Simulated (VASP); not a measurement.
# CaSe (Fm-3m) in VASP: further runs

The runs below take CaSe through single point, relaxation of cell and atoms, with PBE.

Program: VASP 6.6.1. These are calculated values, not measurements. Logs are shortened: lines on timing, memory, paths and dates and some standing lists are left out, and cuts for length are marked.

**Experimental background.**

A printed reference work, monograph, original work of 1988 reports, for a bulk crystal of CaSe at 2 K: band gap 3.85 eV (indirect).

The results are compared with them further down.

### 1 The cell of the first run

The structure is cubic, space group Fm-3m (No. 225). Conventional cell: a = 5.959 Å, b = 5.959 Å, c = 5.959 Å, α = 90.00°, β = 90.00°, γ = 90.00°. Ca (site symmetry m-3m) has 6 Se at 2.98 Å within 3.9 Å. Within 3.9 Å of Se (site symmetry m-3m) lie 6 Ca at 2.98 Å.

### 2 Single point, PBE

File INCAR:

```
ALGO     = Normal         # electronic algorithm
EDIFF    = 1E-6           # SCF threshold, eV
ENCUT    = 500            # plane-wave cutoff, eV
GGA      = PE             # functional
GGA_COMPAT= False        
ISIF     = 2              # what is computed and relaxed
ISMEAR   = -1             # smearing method
LASPH    = True           # aspherical terms in the spheres
LCHARG   = False          # write CHGCAR
LREAL    = False          # projectors in reciprocal space
LWAVE    = False          # write WAVECAR
NBANDS   = 15             # bands
NELM     = 120            # most SCF steps
PREC     = Accurate       # precision mode
SIGMA    = 0.1            # smearing width, eV
```

File KPOINTS:

```
k-points
0
Gamma
  8 8 8
```

File POSCAR:

```
CaSe
1.0
    0.0000000000      2.9796524403      2.9796524403
    2.9796524403      0.0000000000      2.9796524403
    2.9796524403      2.9796524403      0.0000000000
Ca Se
1 1
Direct
    0.0000000000      0.0000000000      0.0000000000
    0.5000000000      0.5000000000      0.5000000000
```

Potentials or basis: VASP PAW PBE potentials, release 64 (Ca_sv, Se).

Command:

```bash
$ cat potpaw_PBE.64/Ca_sv/POTCAR potpaw_PBE.64/Se/POTCAR > POTCAR
$ mpirun -np 1 vasp_std > vasp.out
```

OUTCAR:

```text
EDIFF = 1E-6
   ENCUT = 500
   GGA = PE
   ISIF = 2
   ISMEAR = -1
   LASPH = True
   LREAL = False
   NELM = 120
   PREC = Accurate

 ion  position               nearest neighbor table
   1  0.000  0.000  0.000-   2 2.98   2 2.98   2 2.98   2 2.98   2 2.98   2 2.98
   2  0.500  0.500  0.500-   1 2.98   1 2.98   1 2.98   1 2.98   1 2.98   1 2.98

  LATTYP: Found a face centered cubic cell.
 ALAT       =     5.9593048806

  Lattice vectors:

 A1 = (   0.0000000000,   2.9796524403,   2.9796524403)
 A2 = (   2.9796524403,   0.0000000000,   2.9796524403)
 A3 = (   2.9796524403,   2.9796524403,   0.0000000000)

Analysis of symmetry for initial positions (statically):
=====================================================================
 Subroutine PRICEL returns:
 Original cell was already a primitive cell.

 Routine SETGRP: Setting up the symmetry group for a
 face centered cubic supercell.

 Subroutine GETGRP returns: Found 48 space group operations
 (whereof 48 operations were pure point group operations)
 out of a pool of 48 trial point group operations.

The static configuration has the point symmetry O_h .

Analysis of symmetry for dynamics (positions and initial velocities):
=====================================================================
 Subroutine PRICEL returns:
 Original cell was already a primitive cell.

 Routine SETGRP: Setting up the symmetry group for a
 face centered cubic supercell.

 Subroutine GETGRP returns: Found 48 space group operations
 (whereof 48 operations were pure point group operations)
 out of a pool of 48 trial point group operations.

The dynamic configuration has the point symmetry O_h .

 Subroutine INISYM returns: Found 48 space group operations
 (whereof 48 operations are pure point group operations),
 and found     1 'primitive' translations

----------------------------------------------------------------------------------------

                                     Primitive cell

  volume of cell :      52.9087

  direct lattice vectors                    reciprocal lattice vectors
     0.000000000  2.979652440  2.979652440    -0.167804806  0.167804806  0.167804806
     2.979652440  0.000000000  2.979652440     0.167804806 -0.167804806  0.167804806
     2.979652440  2.979652440  0.000000000     0.167804806  0.167804806 -0.167804806

  length of vectors
     4.213864892  4.213864892  4.213864892     0.290646450  0.290646450  0.290646450

  position of ions in fractional coordinates (direct lattice)
     0.000000000  0.000000000  0.000000000
     0.500000000  0.500000000  0.500000000

  ion indices of the primitive-cell ions
   primitive index   ion index
                 1           1
                 2           2

----------------------------------------------------------------------------------------

 KPOINTS: k-points

Automatic generation of k-mesh.
 Grid dimensions read from file:
 generate k-points for:    8    8    8

 Generating k-lattice:

  Cartesian coordinates                     Fractional coordinates (reciprocal lattice)
    -0.020975601  0.020975601  0.020975601     0.125000000  0.000000000  0.000000000
     0.020975601 -0.020975601  0.020975601     0.000000000  0.125000000  0.000000000
     0.020975601  0.020975601 -0.020975601     0.000000000  0.000000000  0.125000000

  Length of vectors
     0.036330806  0.036330806  0.036330806

  Shift w.r.t. Gamma in fractional coordinates (k-lattice)
     0.000000000  0.000000000  0.000000000

 Subroutine IBZKPT returns following result:
 ===========================================

 Found     29 irreducible k-points:

 Following reciprocal coordinates:
            Coordinates               Weight
  0.000000  0.000000  0.000000      1.000000
  0.125000  0.000000  0.000000      8.000000
  0.250000  0.000000  0.000000      8.000000
  0.375000  0.000000  0.000000      8.000000
  0.500000  0.000000  0.000000      4.000000
  0.125000  0.125000  0.000000      6.000000
[... 16 lines left out ...]
  0.500000  0.250000  0.125000     48.000000
 -0.375000  0.250000  0.125000     24.000000
 [... further k-points ...]
   k-points           NKPTS =     29   k-points in BZ     NKDIM =     29   number of bands    NBANDS=     15
   number of dos      NEDOS =    301   number of ions     NIONS =      2
   total plane-waves  NPLWV =  32768
   dimension x,y,z NGX =    32 NGY =   32 NGZ =   32
   dimension x,y,z NGXF=    64 NGYF=   64 NGZF=   64
   ions per type =               1   1
   NGX,Y,Z   is equivalent  to a cutoff of  12.62, 12.62, 12.62 a.u.
   NGXF,Y,Z  is equivalent  to a cutoff of  25.25, 25.25, 25.25 a.u.
 SYSTEM =  unknown system
   PREC   = accura    normal or accurate (medium, high low for compatibility)
   ISTART =      0    job   : 0-new  1-cont  2-samecut
   ICHARG =      2    charge: 1-file 2-atom 10-const
   ISPIN  =      1    spin polarized calculation?
   LNONCOLLINEAR =      F non collinear calculations
   LSORBIT =      F    spin-orbit coupling
   LASPH  =      T    aspherical Exc in radial PAW
   ENCUT  =  500.0 eV  36.75 Ry    6.06 a.u.   7.68  7.68  7.68*2*pi/ulx,y,z
   NELM   =    120;   NELMIN=  2; NELMDL= -5     # of ELM steps
   EDIFF  = 0.1E-05   stopping-criterion for ELM
   LREAL  =      F    real-space projection
   EDIFFG = 0.1E-04   stopping-criterion for IOM
   NSW    =      0    number of steps for IOM
   IBRION =     -1    ionic relax: 0-MD 1-quasi-New 2-CG
   NFREE  =      0    steps in history (QN), initial steepest desc. (CG)
   ISIF   =      2    stress and relaxation
   ISYM   =      2    0-nonsym 1-usesym 2-fastsym
   POTIM  = 0.5000    time-step for ionic-motion
   TEBEG  =    0.0;   TEEND  =   0.0 temperature during run
   PSTRESS=    0.0 pullay stress
   NELECT =      16.0000    total number of electrons
   NUPDOWN=      -1.0000    fix difference up-down
   EMIN   =  10.00;   EMAX   =-10.00  energy-range for DOS
   EFERMI =   0.00;   METHOD = LEGACY
   ISMEAR =    -1;   SIGMA  =   0.10  broadening in eV -4-tet -1-fermi 0-gaus
   EFERMI_NEDOS =   21; number of points for ismear=-14 and -15
   IALGO  =     38    algorithm
   IMIX   =      4    mixing-type and parameters
     AMIX     =   0.40;   BMIX     =  1.00
     AMIX_MAG =   1.60;   BMIX_MAG =  1.00
  volume/ion in A,a.u.               =      26.45       178.52
  Fermi-wavevector in a.u.,A,eV,Ry     =   1.098852  2.076529 16.428706  1.207476
  Thomas-Fermi vector in A             =   2.235237
   LORBIT       =      0    0 simple, 1 ext, 2 COOP (PROOUT), +10 PAW based schemes
   GGA     = PE    functional components
   LHFCALC =     F    Hartree Fock is set to
   AEXX    =    0.0000 exact exchange contribution
   IVDW    =     0    specifies the selected vdW correction
   LEPSILON=     F    determine dielectric tensor
   LRPA    =     F    only Hartree local field effects (RPA)
 non-spin polarized calculation
  energy-cutoff  :      500.00
  volume of cell :       52.91
 maximum number of plane-waves:      1363
   NGX = 15   NGY = 15   NGZ = 15

 number of electron      15.9999996 magnetization

 Free energy of the ion-electron system (eV)
  ---------------------------------------------------
  ext. energy  EPLUGINS =         0.00000000
  ---------------------------------------------------
  free energy    TOTEN  =        -9.48570460 eV

  energy without entropy =       -9.48570301  energy(sigma->0) =       -9.48570380

 E-fermi :   3.3510     XC(G=0):  -9.0617

 val. band max:        2.2945388355   @ k =   0.0000   0.0000   0.0000
 cond. band min:       4.3699018526   @ k =   0.5000   0.5000   0.0000
 fundamental gap:      2.0753630171
 Fermi energy:         3.3510064382

 k-point     1 :       0.0000    0.0000    0.0000
  band No.  band energies     occupation
      1     -37.5231      2.00000
      2     -18.5129      2.00000
      3     -18.5129      2.00000
      4     -18.5129      2.00000
      5      -9.4282      2.00000
      6       2.2945      1.99995
      7       2.2945      1.99995
      8       2.2945      1.99995
      9       5.5177      0.00000
     10       6.0070      0.00000
     11       6.0070      0.00000
     12       6.0070      0.00000
     13       6.5542      0.00000
     14       6.5542      0.00000
     15      11.9771      0.00000

 k-point     2 :       0.1250    0.0000    0.0000
  band No.  band energies     occupation
      1     -37.5223      2.00000
      2     -18.5283      2.00000
      3     -18.5140      2.00000
      4     -18.5140      2.00000
      5      -9.3405      2.00000
      6       1.5437      2.00000
      7       2.0656      1.99999
      8       2.0656      1.99999
      9       5.8692      0.00000
     10       6.2123      0.00000
     11       6.2123      0.00000
     12       6.5244      0.00000
     13       6.9445      0.00000
     14       6.9445      0.00000
     15      12.1093      0.00000

 k-point     3 :       0.2500    0.0000    0.0000
  band No.  band energies     occupation
      1     -37.5201      2.00000
      2     -18.5649      2.00000
      3     -18.5165      2.00000
      4     -18.5165      2.00000
      5      -9.1184      2.00000
      6       0.3379      2.00000
      7       1.6229      2.00000
      8       1.6229      2.00000
      9       6.0006      0.00000
     10       6.7139      0.00000
     11       6.7139      0.00000
     12       7.9027      0.00000
     13       7.9027      0.00000
     14       7.9058      0.00000
     15      11.5838      0.00000
[... 343 lines left out ...]
 k-point    23 :       0.5000    0.2500    0.1250
  band No.  band energies     occupation
      1     -37.5169      2.00000
      2     -18.5885      2.00000
      3     -18.5411      2.00000
      4     -18.5254      2.00000
      5      -8.8487      2.00000
      6      -0.3267      2.00000
      7       0.9040      2.00000
      8       1.1870      2.00000
      9       6.1744      0.00000
     10       7.4408      0.00000
     11       7.7448      0.00000
     12       7.8938      0.00000
     13       8.3558      0.00000
     14       9.9149      0.00000
     15      10.2271      0.00000

 k-point    24 :      -0.3750    0.2500    0.1250
  band No.  band energies     occupation
      1     -37.5162      2.00000
      2     -18.5965      2.00000
      3     -18.5427      2.00000
      4     -18.5283      2.00000
      5      -8.7821      2.00000
      6      -0.4633      2.00000
      7       0.7152      2.00000
      8       1.0994      2.00000
      9       6.7431      0.00000
     10       7.0230      0.00000
     11       7.9547      0.00000
     12       8.2125      0.00000
     13       8.5528      0.00000
     14       9.4368      0.00000
     15      10.7501      0.00000

 [... further k-points ...]

------------------------ aborting loop because EDIFF is reached ----------------------------------------

  FORCE on cell =-STRESS in cart. coord.  units (eV):
  Direction    XX          YY          ZZ          XY          YZ          ZX
  --------------------------------------------------------------------------------------
  -------------------------------------------------------------------------------------
  Total        0.0426162      0.0426162      0.0426162     -0.0000000     -0.0000000      0.0000000
  in kB        1.2905000      1.2905000      1.2905000     -0.0000000     -0.0000000      0.0000000
  external PRESSURE =       1.2905000 kB  Pullay stress =       0.0000000 kB

 VOLUME and BASIS-vectors are now :
 -----------------------------------------------------------------------------
  energy-cutoff  :      500.00
  volume of cell :       52.91
      direct lattice vectors                 reciprocal lattice vectors
     0.000000000  2.979652440  2.979652440    -0.167804806  0.167804806  0.167804806
     2.979652440  0.000000000  2.979652440     0.167804806 -0.167804806  0.167804806
     2.979652440  2.979652440  0.000000000     0.167804806  0.167804806 -0.167804806

 POSITION                                       TOTAL-FORCE (eV/Angst)
 -----------------------------------------------------------------------------------
      0.00000      0.00000      0.00000        -0.000000      0.000000      0.000000
      2.97965      2.97965      2.97965         0.000000     -0.000000     -0.000000
 -----------------------------------------------------------------------------------
    total drift:                                0.000000     -0.000000     -0.000000

  FREE ENERGIE OF THE ION-ELECTRON SYSTEM (eV)
  ---------------------------------------------------
  free  energy   TOTEN  =        -9.4857045951 eV

  energy  without entropy=       -9.4857030117  energy(sigma->0) =       -9.48570380
```

Wall time 39 s (1 thread of Intel Xeon 8259CL, shared host); peak memory 0.15 GiB.

What came out:

* Free energy: -9.4857 eV
* Pressure: 0.1 GPa
* Band gap on the k mesh: 2.08 eV (least direct gap 2.99 eV)

(Part 1 of 2 ends here.)
